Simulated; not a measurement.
## A plane-wave run on TlBS3

Input file of the program:

```yaml
crystal:
  lattice:
    - [-2.687952, 0.0, 6.071439]
    - [5.823074, 0.0, 0.0]
    - [1.567561, 5.717589, 3.035719]
  atoms:
    - { symbol: S, position: [0.07831, 0.09689, 0.86722] }
    - { symbol: S, position: [0.94553, 0.46411, 0.13278] }
    - { symbol: B, position: [0.7241, 0.8051, 0.0478] }
    - { symbol: B, position: [0.7719, 0.3529, 0.9522] }
    - { symbol: S, position: [0.51661, 0.96001, 0.10538] }
    - { symbol: S, position: [0.62199, 0.56539, 0.89462] }
    - { symbol: S, position: [0.69343, 0.57983, 0.33474] }
    - { symbol: S, position: [0.02817, 0.41457, 0.66526] }
    - { symbol: Tl, position: [0.11348, 0.0855, 0.35108] }
    - { symbol: Tl, position: [0.46456, 0.93658, 0.64892] }
  symmetry: { tolerance: 0.0003 }
kpoints:
  mp_grid: { grid: [4, 4, 4], shift: [0, 0, 0] }
  band_path:
    path:
      - [0.0, 0.0, 0.0]
      - [0.0, 0.0, 0.5]
      - [0.5, -0.5, 0.5]
      - [0.5, -0.5, 0.0]
      - [0.0, 0.0, 0.0]
      - [0.0, -0.5, 0.0]
      - [0.0, 0.0, 0.0]
      - [-0.5, 0.0, 0.0]
    npoints: 10
magnetization:
  spin_polarized: false
scf:
  occupations: { method: fermi_dirac }
  lower_state_search: "off"
  max_iter: 200
hamiltonian:
  pseudopotentials: { kind: paw }
  xc: r2scan
basis:
  ecutwfc: 500
  fft_grid_basis: typed
output:
  forces: true
  stress: true
  eigenvalues: true
  bader: true
  populations: true
  elf: true
  write_potential: true
  volumetric_format: npy
  dos:
    e_range: [-12, 8]
    de: 0.05
    projected: { site_lists: { B: [B], S: [S], Tl: [Tl] } }
  write_density: true
checkpoint:
  read: saved_state
```

Launched with:

```sh
dft run input.yaml --threads 1 --pin off --max-ram 2560MiB --backend cpu --events-out ev --progress --plain --runs-dir out
```

The saved state is an earlier solution for the same cell, perhaps on another mesh. 

Parts of the output:

```
Free energy (F): -28669.2754 eV
Harris-Foulkes:  -28669.2754 eV  (|F-HF|=3.37e-9)
Internal energy: -28669.2752 eV  (E = F + TS)
E sigma→0 (E₀):  -28669.2753 eV
Entropy (-TS):   -0.0002 eV (-0.020 meV/atom)
Fermi energy:    7.0595 eV
--- Forces (eV/Å), atoms counted from 1 ---
  atom   1  S      1.0989    -0.4638    -0.9724
  atom   2  S      1.0989     0.4638    -0.9724
  atom   3  B     -0.1314     0.0021    -0.1289
  atom   4  B     -0.1314    -0.0021    -0.1289
  atom   5  S     -0.0512    -0.2954     0.6491
  atom   6  S     -0.0512     0.2954     0.6491
  atom   7  S     -0.8772    -1.1557     0.4380
  atom   8  S     -0.8772     1.1557     0.4380
  atom   9  Tl    -0.0390     0.0143     0.0141
  atom  10  Tl    -0.0390    -0.0143     0.0141
--- Stress (GPa, compression-positive) ---
       -1.7045       0.0000       1.6719
        0.0000      -0.0370       0.0000
        1.6719       0.0000       0.0564
  P = ⅓ Tr σ = -0.5617 GPa (-5.617 kbar)
--- Löwdin populations: 10 sites ---
  site symbol       q [e]
     0      S      5.8949
     1      S      5.8949
     2      B      3.2508
     3      B      3.2508
     4      S      5.9289
     5      S      5.9289
     6      S      5.8999
     7      S      5.8999
     8     Tl     12.8370
     9     Tl     12.8370
  spilling = 0.0055 (of n_electrons = 68.0000)
--- Bader charges: 10 sites ---
  site symbol  charge [e]  shift [e]
     0      S     -0.5583     0.0009
     1      S     -0.5583     0.0009
     2      B      1.5803     0.0035
     3      B      1.5802     0.0035
     4      S     -1.0867     0.0019
     5      S     -1.0867     0.0019
     6      S     -0.5901     0.0007
     7      S     -0.5901     0.0007
     8     Tl      0.6549     0.0000
     9     Tl      0.6549     0.0000
```

Origin: a known structure type with other elements, at an estimated volume, so it need not be a known compound. Caveats: atoms or cell far from equilibrium.

It took 2.6 min on 1 thread of Intel(R) Xeon(R) Platinum 8375C CPU @ 2.90GHz (Ice Lake), with other jobs on the host, peak memory 1.1 GiB, starting from a saved density.
